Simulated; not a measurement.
All numbers below come from DFT PBE, scalar-relativistic, plane waves, PAW. The screen uses 420 eV, coarse Γ-centred meshes (up to 0.6 Å⁻¹ on the start cell), Gaussian smearing of 0.15 eV, tolerances of 0.08 eV/Å and 0.8 GPa and 16 steps at most, with the symmetry of each start kept. No spin polarisation. Energies are free energies per atom, good to about 0.1 eV/atom between metallic cells, end volumes are rough, and groups of ends are read at 0.1 Å.

Two unrelaxed guesses for ZnCd3Se3S:

A.

```
Zn Cd Se S
1.0
     5.55804    0.00000    0.00000
    -2.77902    4.81341    0.00000
     0.00000    0.00000    8.16825
Zn Cd Se S
1 3 3 1
Direct
  0.00000 0.00000 0.00000
  0.50000 0.00000 0.00000
  0.00000 0.50000 0.00000
  0.50000 0.50000 0.00000
  0.50000 0.00000 0.50000
  0.00000 0.50000 0.50000
  0.50000 0.50000 0.50000
  0.00000 0.00000 0.50000
```

B.

```
Zn Cd Se S
1.0
     5.11684    0.00000    0.00000
    -2.55842    4.43131    0.00000
     0.00000    0.00000    9.26650
Zn Cd Se S
1 3 3 1
Direct
  0.00000 0.00000 0.50000
  0.50000 0.00000 0.50000
  0.00000 0.50000 0.50000
  0.50000 0.50000 0.50000
  0.50000 0.00000 0.00000
  0.00000 0.50000 0.00000
  0.50000 0.50000 0.00000
  0.00000 0.00000 0.00000
```

Question: Which is lower as given, and which after relaxing?

Answer: As given, A is lower by 0.46 eV/atom. Relaxed, both fall into the same structure. A goes from P6/mmm at 27.3 Å³/atom to P6/mmm at 22.0 Å³/atom and gains 0.20 eV/atom. B goes from P6/mmm at 26.3 Å³/atom to P6/mmm at 22.0 Å³/atom and gains 0.65 eV/atom. The closest pair in A goes from Se–S, Zn–Cd and Cd–Cd at 2.78 Å to Se–S, Zn–Cd and Cd–Cd at 2.85 Å. The closest pair in B goes from Se–S, Zn–Cd and Cd–Cd at 2.56 Å to Se–S, Zn–Cd and Cd–Cd at 2.85 Å. At the end, in A: around Zn lie 6 Cd at 2.85 Å and 2 S at 3.13 Å; Cd has 4 Cd at 2.85 Å, 2 Zn at 2.85 Å and 2 Se at 3.13 Å; Se has 4 Se at 2.85 Å, 2 S at 2.85 Å and 2 Cd at 3.13 Å; S has 6 Se at 2.85 Å and 2 Zn at 3.13 Å. The lowest end among all the guesses of this search lies 0.81 eV/atom under the better of the two.

Of two of the runs behind this (PBE cell relaxation; inputs of 8 atoms), the shorter took 62 s of wall time and the longer 97 s, on one thread of Intel Xeon Platinum 8259CL (Skylake/Cascade Lake). Launch command: `dft run input.yaml --threads 1 --pin off --max-ram 2560MiB --backend cpu --events-out ev --progress --plain --runs-dir out`. The hosts were shared, and the program was a development build.
